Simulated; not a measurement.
## Structure relaxation of GaPSe3

These are results of an electronic-structure code, DFT PBE, scalar-relativistic, plane waves, PAW, not measurements. Cutoff 420 eV, Γ-centred k mesh, Gaussian smearing, no spin polarisation in the final step.

GaPSe3 was placed on the tetragonal perovskite structure type (P4mm, No. 99), with Ga in place of Ba, P in place of Ti, Se in place of O, at a guessed volume.

```
Ga P Se
1.0
     4.58008    0.00000    0.00000
     0.00000    4.58008    0.00000
     0.00000    0.00000    4.63747
Ga P Se
1 1 3
Cartesian
  0.0000 0.0000 0.0000
  2.2900 2.2900 2.3883
  2.2900 2.2900 4.5215
  0.0000 2.2900 2.2492
  2.2900 0.0000 2.2492
```

Cell and atoms relax at zero pressure; the relaxation can't lower the symmetry of the start. After a coarse first stage the cell is made exact in the group found at 0.06 Å.

Formation energies are uncorrected and refer to the elements' standard structures at the same level.

(1) What does it relax into?

(2) What are its volume, energy, density and gap?

## Answers

(1) It keeps P4mm (No. 99). The result still has the tetragonal perovskite structure. Conventional cell: a = 4.584 Å, c = 5.988 Å. Around Ga lie 8 Se at 3.23–3.31 Å; P has 1 Se at 2.18 Å and 4 Se at 2.45 Å; Se on Wyckoff site b (1 atom of the primitive cell) is coordinated by 1 P at 2.18 Å; Se on Wyckoff site c (2 atoms of the primitive cell) has 2 P at 2.45 Å.

```
Ga P Se
1.0
     4.58389    0.00000    0.00000
     0.00000    4.58389    0.00000
     0.00000    0.00000    5.98795
Ga P Se
1 1 3
Direct
  0.00000 0.00000 0.05711
  0.50000 0.50000 0.58273
  0.50000 0.50000 0.94706
  0.00000 0.50000 0.43655
  0.50000 0.00000 0.43655
```

(2) The volume per atom is 25.16 Å³ and the density is 4.46 g/cm³. The energy over the elements is 0.08 eV/atom and the gap on the 8×8×6 mesh is 0 eV (a metal).

The final run used a 8×8×6 mesh on its 5-atom cell and 0.10 eV smearing. For metals, differences of a few meV/atom aren't resolved. A structure relaxed within its symmetry needn't be a true minimum.

Cost: 3 runs of about 3.6 core-minutes in all, on Intel Xeon Platinum 8488C (Sapphire Rapids) (shared hosts).